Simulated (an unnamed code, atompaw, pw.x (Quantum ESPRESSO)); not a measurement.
Equation-of-state test of one PAW (atompaw) potential (Ir)

```json
{
  "Element": "iridium",
  "Generator": "atompaw 4.2.0.5",
  "Type": "PAW",
  "Functional": "PBEsol",
  "Relativity": "scalar-relativistic",
  "Frozen core": "[Xe] 4f14",
  "Valence charge": "9",
  "Reference configuration": "5d7 6s2 6p0",
  "Partial waves": "6s (bound): rc 3.00 bohr; 6s channel at 0.3 Ry: rc 3.00 bohr; 6p (bound, empty): rc 3.00 bohr; 6p channel at 3.3 Ry: rc 3.00 bohr; 5d (bound): rc 3.00 bohr; 5d channel at 0.2 Ry: rc 3.00 bohr",
  "Local potential": "bessel scheme, radius 2.35 bohr",
  "Core correction": "smooth core density matched at 1.75 bohr",
  "Augmentation charge": "sinc compensation charge, radius 2.45 bohr; PAW radius 3.00 bohr; waves and projectors: custom rrkj vanderbiltortho"
}
```

Atomic tests: cutoffs needed: 10 Ry and 18 Ry (the cutoffs (Ry, on a coarse ladder) from which the occupation-weighted sum of valence levels, in a spherical-Bessel basis at the reference potential, stays within 10 and 1 mRy of its value at 400 Ry); ghost test: no extra level below or beside the all-electron valence levels (s, p, d, f tested) (spherical-Bessel basis up to 400 Ry, 20 bohr box); lowest eigenvalue of the overlap operator: 0.10 (d channel).

Crystal test: sc Ir in pw.x 7.5, no spin, 13³ k-points, Fermi–Dirac smearing 0.01 Ry, cutoffs 40/400 Ry. The reference is all-electron LAPW (unnamed code) with the same functional, mesh and smearing; V0 and B0 come from Birch–Murnaghan fits to the pressures at five volumes. Errors are pseudo minus all-electron; Δ is the rms difference of the E(V) curves that follow from these fits, minima aligned, over ±6 % about the mean V0. Mesh and smearing are coarse, so the numbers serve the comparison and aren't converged zero-temperature values; the lattice is a test structure that the element need not adopt.

```json
{"V (Å³/atom)": "15.474", "P all-electron (GPa)": "19.42", "P pseudo (GPa)": "44.38"}
{"V (Å³/atom)": "15.881", "P all-electron (GPa)": "10.47", "P pseudo (GPa)": "32.03"}
{"V (Å³/atom)": "16.288", "P all-electron (GPa)": "2.75", "P pseudo (GPa)": "21.16"}
{"V (Å³/atom)": "16.695", "P all-electron (GPa)": "-3.91", "P pseudo (GPa)": "11.66"}
{"V (Å³/atom)": "17.102", "P all-electron (GPa)": "-9.65", "P pseudo (GPa)": "3.45"}
```

All-electron: a0 = 2.543 Å (V0 = 16.45 Å³/atom), B0 = 272.9 GPa.

Pseudopotential: mean pressure error (GPa): +18.72. The pressure does not cross zero within the volumes sampled, so no fit is given. The largest radius (3.00 bohr) exceeds half the bond length (2.40 bohr), so the spheres overlap, which is one possible source of error among others. This is a poor potential for the solid.

Q: At the middle volume, how do free energy and pressure move when the wave cutoff is lowered (ecutrho held at 400 Ry)?

A:

```tsv
cutoff (Ry)	shift of F (meV/atom)	shift of P (GPa)
18	+84.2	-4.37
24	+31.7	-0.51
32	+3.5	+0.19
```

The run at the middle volume (84 k-points, 9 iterations) took about 16 s on one core of a shared host (AMD EPYC 7R43 64-Core Processor, 256 threads, 1004 GiB, load 142).
